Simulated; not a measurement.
## Sc started on a Sr site next to a Hf vacancy in cubic perovskite SrHfO3, 39 atoms, charge +1

All numbers come from an electronic-structure code (PAW, plane waves, no spin–orbit coupling) at the single k point (¼, ¼, ¼) without its symmetry partners. The atoms were relaxed with PBEsol in a fixed cell; other functionals are single points on those atoms unless said otherwise. The valence top and gap of the host come from its small cell on a dense mesh, with the band extrema sought between the mesh points, lined up by the mean potential, PBEsol gap 3.72 eV, r²SCAN gap 4.39 eV. The charge correction uses an assumed dielectric constant of 26.

Relaxed structure:

```yaml
crystal:
  lattice:
    - [8.21113, 0.00000, 0.00000]
    - [0.00000, 8.21113, 0.00000]
    - [0.00000, 0.00000, 8.21113]
  atoms:
    - { symbol: Sr, position: [0.99726, 0.99977, 0.01661] }
    - { symbol: Sr, position: [0.02145, 0.99082, 0.49386] }
    - { symbol: Sr, position: [0.01284, 0.47361, 0.00698] }
    - { symbol: Sr, position: [0.01950, 0.47227, 0.46602] }
    - { symbol: Sr, position: [0.46385, 0.04136, 0.03265] }
    - { symbol: Sr, position: [0.49758, 0.01404, 0.51608] }
    - { symbol: Sr, position: [0.50269, 0.52135, 0.98111] }
    - { symbol: Sc, position: [0.44697, 0.43349, 0.38236] }
    - { symbol: Hf, position: [0.24876, 0.25828, 0.74775] }
    - { symbol: Hf, position: [0.25753, 0.74795, 0.25774] }
    - { symbol: Hf, position: [0.24899, 0.75150, 0.75363] }
    - { symbol: Hf, position: [0.74878, 0.24683, 0.24578] }
    - { symbol: Hf, position: [0.74407, 0.25943, 0.74335] }
    - { symbol: Hf, position: [0.75026, 0.74251, 0.25849] }
    - { symbol: Hf, position: [0.75790, 0.75595, 0.75126] }
    - { symbol: O, position: [0.19805, 0.21350, 0.98417] }
    - { symbol: O, position: [0.29275, 0.30015, 0.50976] }
    - { symbol: O, position: [0.29157, 0.78075, 0.00846] }
    - { symbol: O, position: [0.21253, 0.71950, 0.50851] }
    - { symbol: O, position: [0.78708, 0.22716, 0.99421] }
    - { symbol: O, position: [0.66821, 0.29288, 0.48850] }
    - { symbol: O, position: [0.71842, 0.77361, 0.00766] }
    - { symbol: O, position: [0.80245, 0.73762, 0.50479] }
    - { symbol: O, position: [0.98099, 0.20603, 0.29168] }
    - { symbol: O, position: [0.99456, 0.26531, 0.69348] }
    - { symbol: O, position: [0.00392, 0.77962, 0.23191] }
    - { symbol: O, position: [0.00394, 0.77059, 0.80350] }
    - { symbol: O, position: [0.50830, 0.30178, 0.19215] }
    - { symbol: O, position: [0.49704, 0.24344, 0.79600] }
    - { symbol: O, position: [0.50479, 0.67346, 0.29537] }
    - { symbol: O, position: [0.50324, 0.76311, 0.73363] }
    - { symbol: O, position: [0.29333, 0.98216, 0.29404] }
    - { symbol: O, position: [0.24835, 0.00509, 0.71132] }
    - { symbol: O, position: [0.23647, 0.49947, 0.24075] }
    - { symbol: O, position: [0.24689, 0.50520, 0.80026] }
    - { symbol: O, position: [0.69771, 0.99568, 0.26884] }
    - { symbol: O, position: [0.75608, 0.00904, 0.71270] }
    - { symbol: O, position: [0.79997, 0.49729, 0.22889] }
    - { symbol: O, position: [0.75711, 0.50702, 0.79120] }
```

Chemical potentials μ are those of reference phases of the elements at zero temperature by the same functional (the usual solids, diamond for C, grey Sn, and the molecules H2, N2, O2, F2, Cl2, Br2 and S8).

```csv
functional,E(defect) − E(host) − Σ nμ + q·E_VBM (eV),monopole (eV),alignment (eV),formation energy at E_F = VBM (eV),moment (μB),"wall time, shared host"
PBEsol,14.03,0.10,-0.93,13.20,4.0,34 s on NVIDIA GB300 (relaxation)
```

(1) Estimate the formation energy and moment that r²SCAN gives on these atoms.

(2) How does the monopole term follow by hand for this cubic cell?

r²SCAN one-electron levels near the gap (the ten most localised at most), from the host's valence top, not corrected for the charge's images:

```tsv
level (eV)	spin	filling	atoms sharing it	element of the atom with most weight
-0.27	up	0.00	5.8	O
-0.11	up	0.00	5.5	O
4.53	down	0.00	3.3	Sc
4.56	up	0.00	3.6	Sc
```

The charge may sit partly in a band of the host, at the cell's one k point and not at the band edge; then the formation energy is too high and the charge correction doesn't apply as it stands.

PBEsol tends to spread a hole over several anions where a hybrid would trap it on one, and single points on PBEsol atoms lack that distortion.

All elements are taken at their own reference at once; growth conditions shift these energies, within the limits that competing phases set.

The ideal cubic host may itself distort, and that gain is in these energies.

One k point and a cell of this size can leave errors of several tenths of an eV in such numbers.

Results:

(1) 14.32 eV at E_F = VBM (15.16 eV before the monopole term 0.10 eV and the alignment -0.94 eV), moment 4.0 μB.

(2) q²·α·e²/(4πε₀)/(2εL) with the Madelung constant α = 2.837 and e²/4πε₀ = 14.40 eV·Å: 1 × 2.837 × 14.40 / (2 × 26 × 8.211) = 0.10 eV.
